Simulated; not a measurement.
K3GaF6: reading a single point

```
CELL_PARAMETERS angstrom
0.00000 4.64324 4.64324
4.64324 0.00000 4.64324
4.64324 4.64324 0.00000
ATOMIC_POSITIONS crystal
K 0.75000 0.75000 0.75000
K 0.25000 0.25000 0.25000
K 0.00000 0.00000 0.00000
Ga 0.50000 0.50000 0.50000
F 0.29650 0.70350 0.70350
F 0.70350 0.29650 0.70350
F 0.70350 0.29650 0.29650
F 0.29650 0.70350 0.29650
F 0.70350 0.70350 0.29650
F 0.29650 0.29650 0.70350
```

Method: PBE, no spin polarisation; PAW, plane waves to 420 eV, 5×5×5 Γ-centred mesh, fermi-dirac occupations (width 0.1 eV), atoms fixed.

Task: Which element gives electrons and which takes them?

Result: Bader charges in e: K +0.89 to +0.92, Ga +2.12, F -0.81. In the mean Ga gives up most and F takes most.

Task: Metal or insulator? Give the gap.

Result: The gap is 5.20 eV, direct at the points sampled.

Task: What is the formation energy?

Result: -2.73 eV an atom against the elements' usual phases (free molecules for gases, crystals otherwise, with no correction for O₂ or N₂), so it is bound against them; other compounds may still compete. Relaxing would lower it.

Task: Which atom feels the largest force, and which way?

Result: The largest is on F9 (and as large on other atoms): 1.09 eV/Å, components (0.00, 0.00, 1.09). It makes 180° with the line to a nearest neighbour, Ga4 at 1.89 Å, pointing away from it.

Task: Which orbitals make up the band edges?

Result: Within 0.7 eV of the edges, the states project mainly on F p (98 %) below the gap and on K s (77 %) above it.

Task: What do density and ELF say about some of the short contacts?

Result: Ga–F at 1.89 Å: least valence density 0.64 e/Å³ and ELF 0.20 there. K–F at 2.75 Å: least valence density 0.09 e/Å³ and ELF 0.03 there, a closed-shell (ionic or weak) contact. These are pseudo-fields; inside the PAW spheres they differ from the all-electron ones.

Task: Is the cell too large or too small?

Result: The pressure is -0.8 GPa (compression positive), so with the atoms held at these fractions the cell would first shrink; the forces are large, so a full relaxation may end otherwise.

Origin: a known structure type with other elements, at an estimated volume, so it need not be a known compound.

Run time: the run behind this (10 atoms in its input) took 66 s (wall time) on one thread (processor not recorded). The program was a development build.
